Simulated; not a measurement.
InP: from a first guess to the relaxed wurtzite type

First guess:

```
CELL_PARAMETERS angstrom
4.20267 0.00000 0.00000
-2.10134 3.63962 0.00000
0.00000 0.00000 6.85035
ATOMIC_POSITIONS crystal
In 0.33333 0.66667 0.00000
In 0.66667 0.33333 0.50000
P 0.33333 0.66667 0.37600
P 0.66667 0.33333 0.87600
```

These are results of DFT, PBE, PAW with the program's default frozen-core files, scalar-relativistic, not measurements.

Cell and atoms relax within the symmetry of the start on a 11×11×6 k mesh with 0.05 eV Fermi–Dirac smearing.

The start is built from a prototype, known or not as a phase of this compound; the cutoff is 420 eV.

Spin–orbit coupling is left out, though it moves levels of the heavy atoms by tenths of an eV or more.

Problem. What is the pressure of the first guess?

Solution. 0.59 GPa.

Problem. What does it relax to?

Solution. a = 4.207 Å, b = 4.207 Å, c = 6.903 Å, α = 90.00°, β = 90.00°, γ = 120.00° (conventional cell), 26.45 Å³ per atom:
Space group P6_3mc (No. 186). a = 4.207 Å, b = 4.207 Å, c = 6.903 Å, α = 90.00°, β = 90.00°, γ = 120.00°
| atom | site | symmetry | x | y | z |
| --- | --- | --- | --- | --- | --- |
| In | 2b | 3m. | 0.3333 | 0.6667 | 0.0006 |
| P | 2b | 3m. | 0.3333 | 0.6667 | 0.3754 |

Problem. How much energy does the relaxation release?

Solution. 1 meV/atom.

Cost: the run behind this (4 atoms in its input) took 39 s of wall time on one thread (processor not recorded). The program was a development build.
